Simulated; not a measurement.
## Two states of GdMg2

```
Gd Mg
1.0
     0.06312    4.24796    4.34493
     4.34354    0.05370    4.35435
     4.29058    4.20442    0.10666
Gd Mg
2 4
Direct
  0.95414 0.03066 0.03058
  0.23295 0.25875 0.25383
  0.65793 0.59019 0.63187
  0.12596 0.56098 0.66051
  0.60034 0.63811 0.10757
  0.65284 0.11813 0.59617
```

Single point with PBE. Cutoff 420 eV, PAW datasets, 4×4×4 (shifted by 0.5, 0, 0 steps) k mesh, cold filling (width 0.0413 eV).

State A: Gd1 down, Gd2 down (collinear spin). State B: Gd1 up, Gd2 down (collinear spin).

Compare the two self-consistent states.

State A is lower by 1.8 meV an atom at zero smearing. So small a gap isn't resolved on this mesh where a state is a metal.

```
state  free energy (meV/atom)  largest moment in a small sphere (μB)  net moment (μB/cell)  gap on mesh (eV)  pressure (GPa)  largest force (eV/Å)
    A                     0.0                                   7.22                 15.37             metal             2.5                  1.11
    B                     1.7                                   7.13                  0.23             metal             2.3                  1.09
```

Origin: a strained cell with displaced atoms, so it need not be a known compound. Caveats: the k mesh is coarse if the cell is a metal; f shells without a U or exact exchange are poorly placed.

Cost: of two timed runs behind this (inputs of 6 atoms), the shorter took 1.8 min of wall time and the longer 2.2 min, on one thread (processor not recorded). The program was a development build.
